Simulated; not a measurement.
The elements of this relaxed trial crystal are hidden behind letters.

```
lattice vectors (Å)
   2.9637    0.0000    0.0000
   0.0000    2.9637    0.0000
   0.0000    0.0000    8.4370
fractional positions
X 0.0000 0.0000 0.5000
Z 0.0000 0.0000 0.0000
Z 0.5000 0.5000 0.2577
Z 0.5000 0.5000 0.7423
Q 0.0000 0.0000 0.2341
Q 0.5000 0.5000 0.5000
Q 0.0000 0.0000 0.7659
Q 0.5000 0.5000 0.0000
```

These are results of DFT PBE, scalar-relativistic, plane waves, PAW, not measurements. Settings of the last relaxation (8-atom cell): 420 eV, 12×12×6 k points, Gaussian smearing of 0.10 eV, no spin polarisation.

| Property | Result |
| --- | --- |
| Space group | P4/mmm (No. 123) |
| Conventional cell | a = 2.964 Å, c = 8.437 Å |
| Volume per atom | 9.26 Å³ |
| Density | 4.22 g/cm³ |
| Formation energy | −0.06 eV/atom |
| Gap on the 12×12×6 mesh of the 8-atom cell | 0 eV (a metal) |

Energies are uncorrected and count from the elements' standard states at the same level.

Problem. X is a d-block element of period 4, Z is a p-block element of period 3 and Q is a p-block element of period 2. Which elements are they?

Solution. X = Ti, Z = Si, Q = N, so the formula is TiSi3N4. Density times volume gives a mean mass of 4.22 × 9.26/1.6605 = 23.5 u per atom, and this set has 23.5 u. Ti has 4 N at 2.10 Å, 2 N at 2.24 Å and 8 Si at 2.93 Å; Si on a site of symmetry 4/mmm has 2 N at 1.97 Å and 4 N at 2.10 Å; N on a site of symmetry 4mm is surrounded by 1 Si at 1.97 Å, 4 Si at 2.11 Å and 1 Ti at 2.24 Å; 3 more sites not described. Other sets within the hints have nearly the same mass, so mass alone doesn't settle it; this one was computed.

A structure relaxed within its symmetry needn't be a true minimum. Another cell of TiSi3N4 relaxed alike, in Pm, lies 0.70 eV/atom lower, so this cell isn't the stable form at this level.

Wall times with 8 atoms in the input, where recorded: PBE single point, 20 s; PBE cell relaxation (3 runs), 1.8 to 6.9 min each. They ran on one thread of Arm Neoverse V2. Launch command: `dft run input.yaml --threads 1 --pin off --max-ram 2560MiB --backend cpu --events-out ev --progress --plain --runs-dir out`. The times give a sense of scale, and aren't a controlled comparison. The hosts were shared, so the times are rough. The program was a development build.
